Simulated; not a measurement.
All numbers below come from DFT PBE, scalar-relativistic, plane waves, PAW. All cells share a 420 eV cutoff and Γ-centred k meshes spaced about 0.3 Å⁻¹ or finer (0.25 for metals, 2π included). No spin polarisation.

All energies are static (0 K, no zero-point motion).

Two relaxed structures of HfTe6Mo:

A.

```yaml
crystal:
  lattice:
    - [10.94011, 0.00000, 0.00000]
    - [-5.47005, 9.47441, 0.00000]
    - [0.00000, 0.00000, 3.17353]
  atoms:
    - { symbol: Hf, position: [0.00000, 0.00000, 0.00000] }
    - { symbol: Te, position: [0.87150, 0.74301, 0.50000] }
    - { symbol: Te, position: [0.25699, 0.12850, 0.50000] }
    - { symbol: Te, position: [0.87150, 0.12850, 0.50000] }
    - { symbol: Te, position: [0.44835, 0.89670, 0.00000] }
    - { symbol: Te, position: [0.10330, 0.55165, 0.00000] }
    - { symbol: Te, position: [0.44835, 0.55165, 0.00000] }
    - { symbol: Mo, position: [0.33333, 0.66667, 0.50000] }
```

B.

```yaml
crystal:
  lattice:
    - [6.69424, 0.00000, 0.00000]
    - [-3.34712, 5.79738, 0.00000]
    - [0.00000, 0.00000, 6.12879]
  atoms:
    - { symbol: Hf, position: [0.00000, 0.00000, 0.00000] }
    - { symbol: Te, position: [0.01219, 0.66501, 0.72335] }
    - { symbol: Te, position: [0.65282, 0.66501, 0.27665] }
    - { symbol: Te, position: [0.65282, 0.98781, 0.72335] }
    - { symbol: Te, position: [0.33499, 0.34718, 0.72335] }
    - { symbol: Te, position: [0.01219, 0.34718, 0.27665] }
    - { symbol: Te, position: [0.33499, 0.98781, 0.27665] }
    - { symbol: Mo, position: [0.33333, 0.66667, 0.00000] }
```

**Question.** Which form is favoured at zero pressure, and by what margin per atom?

**Answer.** A is lower, by 39 meV/atom. A has space group P-6m2 (No. 187), 41.1 Å³/atom and no gap on its mesh; B has space group P312 (No. 149), 29.7 Å³/atom and no gap. In A, around Hf lie 6 Te at 2.91 Å and 2 Hf at 3.17 Å; around Te on its first site lie 2 Hf at 2.91 Å and 2 Te at 3.17 Å; around Mo lie 6 Te at 2.70 Å and 2 Mo at 3.17 Å; 1 more site not described. In B, Hf has 6 Te at 2.84 Å; around Te lie 1 Mo at 2.73 Å and 1 Hf at 2.84 Å; around Mo lie 6 Te at 2.73 Å. Both come from trial cells of a structure search, whose lowest cell (P3m1, 30.7 Å³/atom) lies 55 meV/atom below the lower of the two.

Weakly bound directions are ill-defined at this level, which has no dispersion term (P-6m2), and this can change margins and order among such cells. These runs have no spin–orbit coupling, which can matter for Hf and Te. Cells relaxed within their symmetry can be saddle points. Some structure types and database cells were kept out of the candidates from the start, so a known form may be missing.

Time and hardware: 3 of the runs behind this (PBE cell relaxation; inputs of 8 atoms) took 2.9 to 8.8 min of wall time each, on 1 to 4 threads of Intel Xeon Platinum 8259CL (Skylake/Cascade Lake). Launch command of the longest: `dft run input.yaml --threads 1 --pin off --max-ram 2560MiB --backend cpu --events-out ev --progress --plain --runs-dir out`. The hosts were shared with other jobs. The program was a development build.
